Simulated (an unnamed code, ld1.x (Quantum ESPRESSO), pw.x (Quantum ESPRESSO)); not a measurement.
## iron: does the PAW potential hold in the solid?

```
Element                 : iron
Generator               : ld1.x (Quantum ESPRESSO) 7.5
Type                    : PAW
Functional              : PBE
Relativity              : scalar-relativistic
Frozen core             : [Ne]
Valence charge          : 16
Reference configuration : 3s2 3p6 3d6 4s2 4p0
Partial waves           : 3s (bound): rcut 1.10, rcutus 1.55 bohr; 4s (bound): rcut 1.10, rcutus 1.55 bohr; 3p (bound): rcut 1.25, rcutus 1.55 bohr; 4p (bound, empty): rcut 1.25, rcutus 1.55 bohr; 3d (bound): rcut 1.60, rcutus 1.80 bohr; 3d channel at 0.6 Ry: rcut 1.60, rcutus 1.80 bohr
Local potential         : all-electron potential smoothed inside 1.20 bohr (lloc = -1)
Core correction         : Bessel-smoothed model core inside 1.05 bohr
Augmentation charge     : PSQ, radius 0.95 bohr
```

Crystal test: diamond Fe in pw.x 7.5, no spin, 9³ k-points, Fermi–Dirac smearing 0.01 Ry, cutoffs 60/740 Ry. The lattice is a test structure that the element need not adopt, and mesh and smearing are coarse. Spin polarisation and strong correlation are left out, which matters for this element.

pw.x input:

```
&control
  calculation='scf', prefix='x', pseudo_dir='./', outdir='./tmp', tstress=.true., disk_io='low'
/
&system
  ibrav=0, nat=2, ntyp=1, ecutwfc=60, ecutrho=740, nbnd=26,
  occupations='smearing', smearing='fd', degauss=0.01
/
&electrons
  conv_thr=1e-09, mixing_beta=0.4, electron_maxstep=70
/
ATOMIC_SPECIES
Fe 1.0 Fe.UPF
CELL_PARAMETERS angstrom
  0.00000000 2.43995610 2.43995610
  2.43995610 0.00000000 2.43995610
  2.43995610 2.43995610 0.00000000
ATOMIC_POSITIONS crystal
Fe 0.0000 0.0000 0.0000
Fe 0.2500 0.2500 0.2500
K_POINTS automatic
9 9 9 0 0 0
```

```bash
pw.x < Fe.scf.in > Fe.scf.out
```

Q: How does the run end?

A: Failed (cdiaghg: S matrix not positive definite). The atomic test gives a lowest overlap eigenvalue of -11.03 in the p channel. The ghost test of this file was not conclusive. Its overlap operator is not positive definite. Atomic configuration tests: test run stopped at test 3 of 7 (negative rho). The logarithmic derivative shows an extra or strongly shifted pseudo pole above the reference energy (p near 1.11 Ry). The log shows:

```
Message from routine setup:
     using ibrav=0 with symmetry is DISCOURAGED, use correct ibrav instead
     lattice parameter (alat)  =       6.5207  a.u.
     unit-cell volume          =     196.0526 (a.u.)^3
     number of electrons       =        32.00
     number of Kohn-Sham states=           26
     kinetic-energy cutoff     =      60.0000  Ry
     charge density cutoff     =     740.0000  Ry
     scf convergence threshold =      1.0E-09
     Exchange-correlation= SLA  PW   PBX  PBC
     number of k points=    35  Fermi-Dirac smearing, width (Ry)=  0.0100
     iteration #  1     ecut=    60.00 Ry     beta= 0.40
     Error in routine cdiaghg (81):
     S matrix not positive definite
```
